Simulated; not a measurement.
An unnamed-code input:

```yaml
crystal:
  lattice:
    - [-1.5264159377, 1.5264159377, 1.5264159377]
    - [1.5264159377, -1.5264159377, 1.5264159377]
    - [1.5264159377, 1.5264159377, -1.5264159377]
  atoms:
    - { symbol: P, position: [0.0, 0.0, 0.0] }
hamiltonian:
  xc: hse06
  pseudopotentials:
    kind: paw
    paw:
      P: "pseudopotentials/P.paw"
basis:
  ecutwfc: 420
  fft_grid_basis: typed
kpoints:
  mp_grid: { grid: [7, 7, 7], shift: [0, 0, 0] }
magnetization:
  spin_polarized: false
scf:
  occupations: { method: fermi_dirac, width: 0.1 }
```

Output

```
Engine: dft, aarch64-unknown-linux-gnu
Pseudopotentials: kind: paw
Pseudopotential: P, paw, valence charge 5, recommended cutoff 420 eV (normal) 
Functional definition: HSE06
  parameter a = 0.25
  parameter omega = 0.11/bohr
  exchange = pbe_x - a*pbe_x_sr(omega) + a*exact_x_sr(omega)
  correlation = pbe_c
Crystal: 1 atoms, lattice volume = 14.226 Å³
Basis set: ecut = 420 eV, 321 PW (Γ)
Bands: 7, of which v1, the nominal top of the filled ones, is band 3 counted from 1 (2 counted from 0)
Symmetry: 48 space group operations
Space group: Im-3m (ITA 229), of the structure as read, at distance tolerance 2.4e-5 Å
k-points: 20 of 343
Non-local potential: P, projectors of the file, l = 0: 2, l = 1: 2, l = 2: 2
PAW form: soft (Blöchl's): semilocal exchange-correlation on the pseudo side does not see the compensation charge
PAW frozen core: P, regenerated for the run's functional, and the local potential with it (the file was generated under x = pbe(κ = 0.804, μ = 0.2195149727645171), c = pbe(β = 0.06672455060314922))
PAW one-centre angular grid: P, 110 points (default); XC on 64 Gauss nodes
Initial density: superposition of atomic densities (neutral atoms: chi_scale 0, normalization atom), corrected by the library's trained network
Initial wavefunctions: pseudopotential atomic-orbital guess
Functional: x = pbe(κ = 0.804, μ = 0.2195149727645171), c = pbe(β = 0.06672455060314922), warm-up for x = pbe(κ = 0.804, μ = 0.2195149727645171) + 0.25 (exact − pbe) at short range (hse, ω = 0.20786987370883472 Å⁻¹), c = pbe(β = 0.06672455060314922); HSE06 as pw.x's `hse` composes it (authors' and Libxc's form: `xc: wpbeh`)
SCF iter   1: F=—  HF=-754.935330 eV  |F-HF|=—  |Δ(HF+E_count)|=         —  Δρ=2.86e-3  dr2=6.31e-4  ethr=1.77e-3  ⟨swp⟩=6.6  Hψ=667  notcnv=0
SCF iter   2: F=—  HF=-754.935349 eV  |F-HF|=—  |Δ(HF+E_count)|=   1.94e-5  Δρ=1.37e-3  dr2=1.30e-4  ethr=1.26e-5  ⟨swp⟩=2.2  Hψ=210  notcnv=0  defer=2
iter 3 solved again at ethr=1.65e-8 eV; its pass at ethr=2.60e-6 eV (dr2=8.24e-7 eV) is discarded
SCF iter   3: F=—  HF=-754.935384 eV  |F-HF|=—  |Δ(HF+E_count)|=   3.50e-5  Δρ=1.03e-4  dr2=8.25e-7  ethr=1.65e-8  ⟨swp⟩=3.0  Hψ=457  notcnv=0  defer=1
SCF iter   4: F=—  HF=-754.935384 eV  |F-HF|=—  |Δ(HF+E_count)|=   2.41e-7  Δρ=1.51e-5  dr2=2.22e-8  ethr=1.65e-8  ⟨swp⟩=2.0  Hψ=198  notcnv=0
SCF iter   5: F=-754.935384 eV  HF=-754.935384 eV  |F-HF|=7.51e-11  |Δ(HF+E_count)|=   4.25e-9  Δρ=1.76e-6  dr2=2.94e-10  ethr=4.44e-10  ⟨swp⟩=3.0  Hψ=218  notcnv=0
SCF 1 converged in 5 iterations: F = -754.935384 eV  dr2 = 2.94e-10
Initial density: handed on by an earlier stage of this run
Initial wavefunctions: those handed on with the density
Functional: x = pbe(κ = 0.804, μ = 0.2195149727645171) + 0.25 (exact − pbe) at short range (hse, ω = 0.20786987370883472 Å⁻¹), c = pbe(β = 0.06672455060314922); HSE06 as pw.x's `hse` composes it (authors' and Libxc's form: `xc: wpbeh`)
Exchange kernel: α = 0.2500, screened, ω = 0.2079 Å⁻¹, Wigner–Seitz truncation, v(0) = 1042.0480 eV·Å³, q-mesh 7×7×7, nearest image of the exchange supercell L = 18.51 Å, pair-density grid 12×12×12, without the augmentation charges, whose exchange is taken in its separable form by FFT convolution over the k-point mesh (sized by the pseudopotential files, 15×15×15 at the most), smooth part of the exact exchange by density-matrix convolution
Frozen-core exchange: fock
iter 1 solved again at ethr=5.91e-5 eV; its pass at ethr=1.00e-1 eV (dr2=2.96e-3 eV) is discarded
SCF iter   1: F=—  HF=-755.198185 eV  |F-HF|=—  |Δ(HF+E_count)|=         —  Δρ=4.71e-3  dr2=3.28e-3  ethr=5.91e-5  ⟨swp⟩=3.7  Hψ=680  notcnv=0
SCF iter   2: F=—  HF=-755.196726 eV  |F-HF|=—  |Δ(HF+E_count)|=   1.46e-3  Δρ=1.74e-3  dr2=4.66e-4  ethr=5.91e-5  ⟨swp⟩=2.0  Hψ=196  notcnv=0
SCF iter   3: F=—  HF=-755.197215 eV  |F-HF|=—  |Δ(HF+E_count)|=   4.89e-4  Δρ=4.31e-4  dr2=2.71e-5  ethr=7.99e-6  ⟨swp⟩=2.0  Hψ=196  notcnv=0
SCF iter   4: F=-755.197204 eV  HF=-755.197204 eV  |F-HF|=1.07e-8  |Δ(HF+E_count)|=   1.11e-5  Δρ=4.13e-5  dr2=2.22e-7  ethr=4.64e-7  ⟨swp⟩=3.0  Hψ=239  notcnv=0
SCF 2 stopped early in 4 iterations: F = -755.197204 eV  dr2 = 2.22e-7
hybrid outer 1: dexx = +7.216e-4 eV, tail = 8.78e-7 eV
Exchange kernel: α = 0.2500, screened, ω = 0.2079 Å⁻¹, Wigner–Seitz truncation, v(0) = 1042.0480 eV·Å³, q-mesh 7×7×7, nearest image of the exchange supercell L = 18.51 Å, pair-density grid 12×12×12, without the augmentation charges, whose exchange is taken in its separable form by FFT convolution over the k-point mesh (sized by the pseudopotential files, 15×15×15 at the most), smooth part of the exact exchange by density-matrix convolution
Frozen-core exchange: fock
SCF iter   1: F=—  HF=-755.197211 eV  |F-HF|=—  |Δ(HF+E_count)|=         —  Δρ=1.38e-5  dr2=1.61e-8  ethr=8.78e-8  ⟨swp⟩=5.8  Hψ=500  notcnv=0
iter 2 solved again at ethr=2.34e-11 eV; its pass at ethr=2.75e-10 eV (dr2=1.17e-9 eV) is discarded
SCF iter   2: F=-755.197211 eV  HF=-755.197211 eV  |F-HF|=3.08e-10  |Δ(HF+E_count)|=  6.68e-10  Δρ=5.34e-6  dr2=3.48e-9  ethr=2.34e-11  ⟨swp⟩=2.0  Hψ=449  notcnv=0
SCF 3 converged in 2 iterations: F = -755.197211 eV  dr2 = 3.48e-9
hybrid outer 2: dexx = +2.065e-8 eV, tail = 7.10e-9 eV, Δε = 1.57e-3 eV (about 1.64e-4 eV left of the loop's levels)
hybrid SCF converged: 2 outer / 6 inner (+5 warm-up), last move |dexx| = 2.06e-8 eV, tail = 7.10e-9 eV
Stability not checked: this state was not tested for a lower state beside it, because the functional holds exact exchange (a hybrid, or Hartree-Fock), whose exchange loop this test does not read (fock_operator; see scf.lower_state_search)
Free energy (F): -755.197211 eV
Frozen-core exchange: fock
Harris-Foulkes:  -755.197211 eV  (|F-HF|=3.08e-10)
Internal energy: -755.185681 eV  (E = F + TS)
E sigma→0 (E₀):  -755.191446 eV
Entropy (-TS):   -0.011530 eV (-11.530 meV/atom)
Fermi energy:    11.548967 eV
--- Per-component energies (eV) ---
  E_band       = 20.268597
  E_kinetic    = 69.246165
  E_local      = -14.592101  (includes V_loc(G=0)·N_el)
  E_nonlocal   = 32.787161
  E_hartree    = 2.618893
  E_xc         = -50.133371
  E_vxc        = -49.443275  (∫ρ·V_xc dr)
  E_exx        = -7.720617  (= α·E_x^exact, valence–valence)
  E_paw        = -572.746243  (= ΣΔE_a)
  E_vpaw       = -7.525940  (= ΣTr[D̂ρ^β])
  E_aug_tail   = 0.000004  (compensation charges beyond the density's cutoff)
  E_ewald      = -214.569921
  E_core_change = -0.075652  (= ΣΔE_core)
  E_smearing   = -0.011530  (= −TS)
  E_closure    = -0.000000  (closes the sum)
  Σ components = -755.197211   (vs F -755.197211, Δ=0.00e0)
--- Band table (eV; the first three rows and the last of 20) ---
  k-point 0: bands = ["-7.1105", "19.5721", "19.5721", "19.5721", "24.2468"]
  k-point 1: bands = ["-6.4375", "15.8859", "17.7226", "19.1469", "22.7709"]
  k-point 2: bands = ["-4.4330", "9.6915", "15.5523", "18.2166", "20.6879"]
  k-point 19: bands = ["4.4090", "8.6150", "8.6150", "9.1589", "14.4906"]
  guard bands above this table: 2 of the run's 7 bands. The solve was not asked for them (output.publish_guard_bands: true or output.eigenvalues: true publishes all)
```

Command:

```sh
dft run input.yaml --threads 4 --pin off --max-ram 8192MiB --backend cpu --events-out ev --progress --plain --runs-dir out
```

On 4 threads of Arm Neoverse V2 (shared host) this took about 1.4 s of wall time and 4 s of CPU time, with 0.48 GiB at the peak.
